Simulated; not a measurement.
Here is an unrelaxed guess for Hf5TiN6.

```
CELL_PARAMETERS angstrom
5.86292 0.00000 0.00000
-2.93146 5.07744 0.00000
0.00000 0.00000 5.85070
ATOMIC_POSITIONS crystal
Hf 0.33333 0.00000 0.50000
Hf 0.00000 0.33333 0.50000
Hf 0.66667 0.66667 0.50000
Hf 0.66667 0.33333 0.00000
Hf 0.33333 0.66667 0.00000
Ti 0.00000 0.00000 0.00000
N 0.00000 0.66667 0.75000
N 0.66667 0.00000 0.75000
N 0.33333 0.33333 0.75000
N 0.00000 0.66667 0.25000
N 0.66667 0.00000 0.25000
N 0.33333 0.33333 0.25000
```

All numbers below come from an electronic-structure code, DFT PBE, scalar-relativistic, plane waves, PAW. Settings: cutoff 420 eV, Γ-centred mesh 3×3×4 on the computed 12-atom cell, Gaussian smearing of 0.10 eV; collinear spin from starting moments 0.0 0.0 0.0 0.0 0.0 1.0 0.0 0.0 0.0 0.0 0.0 0.0 μB.

Formation energies are uncorrected and refer to the elements' standard structures at the same level (N₂ as a molecule).

**Question.** How far from equilibrium is it?

**Answer.** The pressure is -36.7 GPa (the mean over three directions, positive in compression), the largest force is 0.20 eV/Å, and the energy is −1.18 eV/atom against the elements. The shortest distance is 2.44 Å.

**Question.** How much does it gain on relaxing, and where does it end?

**Answer.** Relaxing gains about 0.43 eV/atom (the start's value is from the coarse mesh, so the gain is rough) in 16 ionic steps and ends at −1.61 eV/atom on the finer mesh. The symmetry stays P-62m (No. 189). The volume per atom shrinks by 21.0 %, from 14.5 to 11.5 Å³. The shortest distance goes from 2.44 Å (Hf–N and Ti–N) to 2.24 Å (Ti–N). Conventional cell: a = 5.419 Å, c = 5.408 Å. Hf on a site of symmetry m2m is surrounded by 6 N at 2.25–2.29 Å, 10 Hf at 3.11–3.26 Å and 2 Ti at 3.24 Å; Ti is surrounded by 6 N at 2.24 Å and 12 Hf at 3.13–3.24 Å; around N lie 1 Ti at 2.24 Å and 5 Hf at 2.25–2.29 Å; 1 more site not described.

The last run used a 12×12×8 mesh (in the run's order of axes) for its 12-atom cell and Gaussian smearing of 0.10 eV. These runs have no spin–orbit coupling, which can matter for Hf. The relaxation can't lower the symmetry of the start. Symmetry constrained the relaxation, so the result can be a saddle point.

Wall times with 12 atoms in the input, where recorded: PBE single point, 39 s; PBE cell relaxation (3 runs), 69 s to 5.8 min each. They ran on one thread of Intel Xeon 6975P-C (Granite Rapids). Launch command: `dft run input.yaml --threads 1 --pin off --max-ram 2560MiB --backend cpu --events-out ev --progress --plain --runs-dir out`. The times give a sense of scale, and aren't a controlled comparison. The hosts were shared with other jobs. The program was a development build.
